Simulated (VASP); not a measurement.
PtRh:

```
CELL_PARAMETERS angstrom
0.00000 2.58333 2.58333
2.58333 0.00000 2.58333
2.58333 2.58333 0.00000
ATOMIC_POSITIONS crystal
Rh 0.50000 0.50000 0.50000
Pt 0.00000 0.00000 0.00000
```

The cell was built by a generator and needn't be a form met in nature.

- Program: VASP 6.6.1
- Task: relaxation of cell and atoms
- Functional: LDA
- Potentials or basis: VASP PAW LDA potentials, release 64 (Rh_pv, Pt)
- Cutoff: 600 eV
- k mesh: 9 × 9 × 9
- Occupations: fermi-dirac, width 0.05 eV
- Spin: no spin polarisation

At the start: pressure -12.1 GPa; volume 17.24 Å³/atom.

How do energy, volume and symmetry change on relaxing?

Over 7 steps the energy falls by 41.3 meV/atom and the volume is 16.21 Å³/atom (-6.0 %); space group Fm-3m (No. 225, to 0.05 Å).

The path:
| step | energy change (eV) | largest force (eV/Å) | pressure (GPa) | volume (Å³) |
| --- | --- | --- | --- | --- |
| 1 | 0.0000 | 0.0000 | -12.11 | 34.48 |
| 2 | 0.3938 | 0.0000 | 43.10 | 28.38 |
| 3 | -0.0824 | 0.0000 | -0.67 | 32.52 |
| 4 | -0.0826 | 0.0000 | -0.14 | 32.44 |
| 5 | -0.0826 | 0.0000 | 0.17 | 32.40 |
| 6 | -0.0826 | 0.0000 | -0.35 | 32.47 |
| 7 | -0.0826 | 0.0000 | 0.01 | 32.43 |

Final structure:
```yaml
crystal:
  lattice:
    - [0.00000, 2.53099, 2.53099]
    - [2.53099, 0.00000, 2.53099]
    - [2.53099, 2.53099, 0.00000]
  atoms:
    - { symbol: Rh, position: [0.50000, 0.50000, 0.50000] }
    - { symbol: Pt, position: [0.00000, 0.00000, 0.00000] }
```

Timing: the LDA cell relaxation behind this (2 atoms in its input) needed 69 s of wall time on one MPI rank of Intel Xeon 6975P-C (Granite Rapids). Command: `mpirun -np 1 vasp_std > vasp.out`. The host was shared, so the time is rough.
